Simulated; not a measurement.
Computed with an electronic-structure code, DFT PBE, scalar-relativistic, plane waves, PAW. All cells share a 420 eV cutoff and Γ-centred k meshes spaced about 0.3 Å⁻¹ or finer (0.25 for metals, 2π included). No spin polarisation.

These are static total energies at zero pressure.

Two forms of Nb2Te5 were relaxed alike.

A. Space group P-3m1 (No. 164), trigonal, a = 3.595 Å, c = 18.337 Å. Nb is surrounded by 6 Te at 2.81 Å; Te on a site of symmetry 3m is surrounded by 3 Nb at 2.81 Å, 6 Te at 3.60 Å and 3 Te at 3.88 Å; Te on a second site of symmetry 3m has 3 Nb at 2.81 Å; Te on a site of symmetry -3m has 6 Te at 3.60 Å and 6 Te at 3.88 Å.

B. Space group Immm (No. 71), orthorhombic, a = 3.682 Å, b = 8.908 Å, c = 11.222 Å. Nb is surrounded by 8 Te at 2.88–3.02 Å and 2 Nb at 3.68 Å; Te on a site of symmetry mmm has 4 Nb at 3.02 Å; Te on a site of symmetry m has 3 Nb at 2.88–2.98 Å and 4 Te at 3.13–3.32 Å.

Question: Which would you expect to be lower, and how large is the difference?

Answer: A is lower, by 12 meV/atom. A has space group P-3m1 (No. 164), 29.3 Å³/atom and no gap on its mesh; B has space group Immm (No. 71), 26.3 Å³/atom and no gap. Counting Te atoms around Nb (those within 1.25 times the shortest such distance or 1.15 times the sum of covalent radii, 1.27 where that leaves under three), A has Nb 6 and B has Nb 8. Both come from trial cells of a structure search, whose lowest cell (P2_1/m, 30.8 Å³/atom) lies 64 meV/atom below the lower of the two.

For metals, differences of a few meV/atom aren't resolved. Weakly bound directions are ill-defined at this level, which has no dispersion term (P-3m1), and this can change margins and order among such cells. These runs have no spin–orbit coupling, which can matter for Te. Trial moments fell under 0.15 μB along the way in P-3m1 and Immm; another start might hold them. A has imaginary phonons (to 67i cm⁻¹), so it is a saddle point at this level. With atoms moved at random, B came back. Some structure types and database cells were kept out of the candidates from the start, so a known form may be missing.

Wall times, where recorded: PBE single point (2 runs, 7 atoms), 12 to 43 s each on one thread; PBE cell relaxation (3 runs, 7 to 14 atoms), 1.9 to 3.7 min each on 1 to 4 threads; PBE phonon run, 8.6 min on 3 threads. They ran on Intel Xeon 6975P-C (Granite Rapids). Launch command of the longest: `dft run input.yaml --threads 3 --pin off --max-ram 7680MiB --backend cpu --events-out ev --progress --plain --runs-dir out`. The times give a sense of scale, and aren't a controlled comparison. The hosts were shared, and the program was a development build.
